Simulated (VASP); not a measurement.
# CsI (CsCl): one r²SCAN single-point calculation in two programs

```
Cs I
1.0
     4.60814    0.00000    0.00000
     0.00000    4.60814    0.00000
     0.00000    0.00000    4.60814
Cs I
1 1
Direct
  0.00000 0.00000 0.00000
  0.50000 0.50000 0.50000
```

The two codes use different PAW datasets and cutoffs. VASP's cell holds 16 valence electrons and the unnamed code's 26. The unnamed code's stress includes a Pulay correction; VASP's doesn't.

Cutoffs: 520 eV in VASP, 500 eV in the unnamed code. k meshes: 6×6×6 and 6×6×6.

|  | VASP | unnamed code |
| --- | --- | --- |
| gap between bands v and c | 4.50 eV | 4.52 eV |
| least direct gap | 4.59 eV | 4.61 eV |
| pressure | 0.1 GPa | 0.0 GPa |

Band v is the last that the valence electrons fill when counted band by band, and c is the next. Levels in eV from the top of v, the unnamed code:

```
point    v−1      v     c   c+1
    Γ  -0.09  -0.09  4.52  4.66
    X  -0.22  -0.22  5.68  7.04
    M  -0.85   0.00  4.77  5.52
    R  -1.25  -1.25  7.67  7.67
```

VASP:

| point | v−1 | v | c | c+1 |
| --- | --- | --- | --- | --- |
| Γ | -0.09 | -0.09 | 4.50 | 4.65 |
| X | -0.22 | -0.22 | 5.67 | 7.03 |
| M | -0.86 | 0.00 | 4.76 | 5.50 |
| R | -1.25 | -1.25 | 7.66 | 7.66 |

Timing: the r2SCAN single point behind this (2 atoms in its input) needed 73 s of wall time on one MPI rank of Intel Xeon Platinum 8488C. The command was `mpirun -np 1 vasp_std`. The host was shared with other jobs.
